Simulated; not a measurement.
# What a trial cell of Sn2GeO2 relaxes into

Level of theory: DFT PBE, scalar-relativistic, plane waves, PAW. Cutoff 420 eV, Gaussian smearing, Γ-centred meshes. Cell and atoms relax first on a coarse mesh, the cell is then made exact in the group found at 0.06 to 0.08 Å, and last on a converged mesh; the steps can't lower the symmetry of their start. No spin polarisation.

The guess for Sn2GeO2 was made by a generator: random cell by space group and Wyckoff sites (P4mm, No. 99). Lengths were set from tabulated atomic sizes, so they are only a guess.

```yaml
crystal:
  lattice:
    - [4.11714, 0.00000, 0.00000]
    - [0.00000, 4.11714, 0.00000]
    - [0.00000, 0.00000, 6.61625]
  atoms:
    - { symbol: Sn, position: [0.50000, 0.50000, 0.72354] }
    - { symbol: Sn, position: [0.00000, 0.00000, 0.54233] }
    - { symbol: Ge, position: [0.50000, 0.50000, 0.26135] }
    - { symbol: O, position: [0.50000, 0.00000, 0.61798] }
    - { symbol: O, position: [0.00000, 0.50000, 0.61798] }
```

Formation energies are uncorrected and refer to the elements' standard structures at the same level (O₂ as a molecule). The references include grey tin.

Question: What does it relax into?

Answer: The symmetry stays P4mm (No. 99). The volume per atom shrinks by 16.3 %, from 22.4 to 18.8 Å³. The shortest distance goes from 2.12 Å (Sn–O) to 2.14 Å (Sn–O). The end is written in a standard setting, so origin, axes and order of atoms can differ from the start's. Conventional cell: a = 3.843 Å, c = 6.357 Å. Sn on its first site is surrounded by 4 O at 2.14 Å and 1 Ge at 2.72 Å; Sn on its second site is surrounded by 4 O at 2.43 Å and 4 Ge at 2.98 Å; Ge is surrounded by 1 Sn at 2.72 Å and 4 Sn at 2.98 Å; O has 2 Sn at 2.14 Å, 2 Sn at 2.43 Å and 4 O at 2.72 Å.

```
CELL_PARAMETERS angstrom
3.84297 0.00000 0.00000
0.00000 3.84297 0.00000
0.00000 0.00000 6.35718
ATOMIC_POSITIONS crystal
Sn 0.50000 0.50000 0.80257
Sn 0.00000 0.00000 0.42116
Ge 0.50000 0.50000 0.23028
O 0.50000 0.00000 0.65459
O 0.00000 0.50000 0.65459
```

Question: Give its energy and gap.

Answer:

* Energy over the elements: −0.72 eV/atom
* Gap on the 8×8×6 mesh of the 5-atom cell: 0 eV (a metal)

A negative formation energy is needed for stability but isn't enough: competing phases decide.

The last run used Gaussian smearing of 0.10 eV. Symmetry constrained the relaxation, so the result can be a saddle point.

Time and hardware: of two of the runs behind this (PBE cell relaxation; inputs of 5 atoms), the shorter took 24 s of wall time and the longer 2.5 min, on one thread of Intel Xeon at 2.7 GHz. Launch command: `dft run input.yaml --threads 1 --pin off --max-ram 2560MiB --backend cpu --events-out ev --progress --plain --runs-dir out`. The hosts were shared, and the program was a development build.
